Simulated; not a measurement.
# Structure search: one Ta5N candidate

Level of theory: DFT PBE, scalar-relativistic, plane waves, PAW. Cutoff 420 eV, Gaussian smearing, Γ-centred meshes. Cell and atoms relax first on a coarse mesh, the cell is then made exact in the group found at 0.06 to 0.08 Å, and last on a converged mesh; the steps can't lower the symmetry of their start. No spin polarisation.

The guess for Ta5N was proposed by analogy with related compounds (P4/nmm, No. 129). Its size is a guess.

```
Ta N
1.0
     3.10000    0.00000    0.00000
     0.00000    3.10000    0.00000
     0.00000    0.00000   18.60000
Ta N
10 2
Cartesian
  0.0000 1.5500 13.7454
  1.5500 0.0000 11.9784
  0.0000 1.5500 10.1928
  0.0000 1.5500 17.5770
  0.0000 1.5500 3.0690
  1.5500 0.0000 1.0230
  1.5500 0.0000 15.5310
  1.5500 0.0000 4.8546
  0.0000 1.5500 6.6216
  1.5500 0.0000 8.4072
  0.0000 1.5500 1.0230
  1.5500 0.0000 17.5770
```

The zero of energy is the elements' standard structures at the same level (N₂ as a molecule); no fitted shifts are applied.

Problem. Describe the relaxed structure.

Solution. The symmetry stays P4/nmm (No. 129). The volume per atom grows by 5.9 %, from 14.9 to 15.8 Å³. The shortest distance goes from 2.05 Å (Ta–N) to 2.19 Å (Ta–N). Conventional cell: a = 3.226 Å, c = 18.188 Å. Ta on its first site has 8 Ta at 2.82–2.85 Å, 4 Ta at 3.23 Å and 2 Ta at 3.44–3.56 Å; Ta on its second site has 8 Ta at 2.85–2.86 Å and 6 Ta at 3.23–3.45 Å; Ta on its third site is surrounded by 8 Ta at 2.85–2.86 Å, 4 Ta at 3.23 Å and 2 Ta at 3.44–3.45 Å; Ta on its fourth site has 5 N at 2.20–2.30 Å, 4 Ta at 2.97 Å, 8 Ta at 3.23–3.37 Å and 1 Ta at 3.56 Å; N is surrounded by 6 Ta at 2.19–2.30 Å; 1 more site not described.

```
Ta N
1.0
     3.22560    0.00000    0.00000
     0.00000    3.22560    0.00000
     0.00000    0.00000   18.18801
Ta N
10 2
Direct
  0.00000 0.50000 0.73617
  0.50000 0.00000 0.64237
  0.00000 0.50000 0.54706
  0.00000 0.50000 0.93163
  0.00000 0.50000 0.17296
  0.50000 0.00000 0.06837
  0.50000 0.00000 0.82704
  0.50000 0.00000 0.26383
  0.00000 0.50000 0.35763
  0.50000 0.00000 0.45294
  0.00000 0.50000 0.05263
  0.50000 0.00000 0.94737
```

Problem. Give its energy and gap.

Solution.

- Formation energy: −0.33 eV/atom
- Gap on the 10×10×2 mesh of the 12-atom cell: 0 eV (a metal)

The last run used Gaussian smearing of 0.10 eV. These runs have no spin–orbit coupling, which can matter for Ta. A later test with randomly moved atoms came back to the same energy, though modes that don't fit the test's cell weren't probed. Another cell of the same search, in I4/mmm, lies 48 meV/atom lower, so this cell isn't the stable form at this level.

Wall time of the runs, where recorded: PBE single point (2 runs, 12 atoms), 28 s each; PBE cell relaxation (3 runs, 6 to 12 atoms), 38 s to 3.4 min each. They ran on one thread of Intel Xeon Platinum 8488C (Sapphire Rapids). Launch command: `dft run input.yaml --threads 1 --pin off --max-ram 2560MiB --backend cpu --events-out ev --progress --plain --runs-dir out`. Each time covers all that its run computed. The hosts were shared, and the program was a development build.
